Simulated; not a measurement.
A crystal in the fcc structure was computed with r²SCAN (all-electron LAPW, point nucleus), no spin polarisation, no spin–orbit coupling, Fermi–Dirac smearing of 0.1 eV, k-spacing 0.18 to 0.19 Å⁻¹. It has a₀ = 5.217 Å and B₀ = 18.8 GPa.

(1) Which is it?
A. Pt
B. Pr
C. Au
D. Os
E. Yb

Results:

(1) E. The five: Yb 5.217 Å, 18.8 GPa; Au 4.124 Å, 153 GPa; Pt 3.942 Å, 270 GPa; Os 3.832 Å, 418 GPa; Pr 4.590 Å, 24 GPa.

Model structures, not the usual forms at ambient conditions (metastable or hypothetical): Os, Pr. The open f shell of Pr is treated without spin here, so this is a model state and not the ground state. With an open f shell the self-consistent state may not be the lowest one. Semilocal functionals place the filled 4f shell of Yb metal too near the Fermi level and overbind it.
